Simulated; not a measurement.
Theory: DFT PBE, scalar-relativistic, plane waves, PAW. All cells share a 420 eV cutoff and Γ-centred k meshes spaced at most about 0.3 Å⁻¹ (about 0.25 or finer for metals, 2π included). No spin polarisation.

Each guess is relaxed in cell and atoms at zero pressure, on a coarse mesh first where it starts far from rest and then on a converged one. The steps can't lower the symmetry of the start, but it can rise. Energies are static (0 K, no zero-point motion).

Two unrelaxed guesses for HfPdSe4:

A.

```xyz
6
Lattice="-3.4395 3.4395 2.7584 3.4395 -3.4395 2.7584 3.4395 3.4395 -2.7584" Properties=species:S:1:pos:R:3 pbc="T T T"
Hf    0.0000    0.0000    2.7584
Pd    0.0000    0.0000    0.0000
Se    1.1211    4.5606    1.3792
Se   -1.1211    2.3184    1.3792
Se    4.5606   -1.1211    1.3792
Se    2.3184    1.1211    1.3792
```

B.

```xyz
6
Lattice="4.1098 0.0000 0.0000 0.0000 4.1098 0.0000 0.0000 0.0000 7.0700" Properties=species:S:1:pos:R:3 pbc="T T T"
Hf    2.0549    2.0549    3.5350
Pd    0.0000    0.0000    0.0000
Se    2.0549    2.0549    5.5262
Se    2.0549    2.0549    1.5439
Se    2.0549    0.0000    3.5350
Se    0.0000    2.0549    3.5350
```

Problem. Do they relax into the same structure? If not, which is lower?

Solution. No. A ends lower, by 0.73 eV/atom. A: I422 at 21.8 Å³/atom → I422 at 20.1 Å³/atom; B: P4/mmm at 19.9 Å³/atom → P4/mmm at 33.3 Å³/atom. Counting Se atoms around Hf and Pd (those within 1.25 times the shortest such distance or 1.15 times the sum of covalent radii; a plus sign parts nearer from farther groups; the shortest distance is added where it is long for a bond), the end of A has Hf 8, Pd 8 and the end of B has Hf 6, Pd 8+8 from 3.8 Å. The end of B holds Se–Se pairs (shortest 2.49 Å); in the end of A the shortest Se–Se distance is 2.96 Å. End of A. Conventional cell: a = 6.180 Å, c = 6.326 Å. Around Hf lie 8 Se at 2.79 Å and 2 Pd at 3.16 Å; Pd is surrounded by 8 Se at 2.79 Å and 2 Hf at 3.16 Å; Se is surrounded by 2 Hf at 2.79 Å, 2 Pd at 2.79 Å and 1 Se at 2.96 Å. End of B. Conventional cell: a = 5.057 Å, c = 7.806 Å. Hf has 6 Se at 2.53–2.66 Å; Pd has 8 Se at 3.79 Å (long contacts); Se on a site of symmetry 4mm is surrounded by 1 Se at 2.49 Å, 1 Hf at 2.66 Å, 4 Se at 3.67 Å and 4 Pd at 3.79 Å; 1 more site not described.

Ends held by symmetry can be saddle points. Neither end is the lowest form computed: that has space group P-3m1 (No. 164) and lies 0.37 eV/atom below the better end. Spin–orbit coupling, which can matter for Hf, is left out. Some types were kept out of the candidates beforehand, so the set may lack a known form.
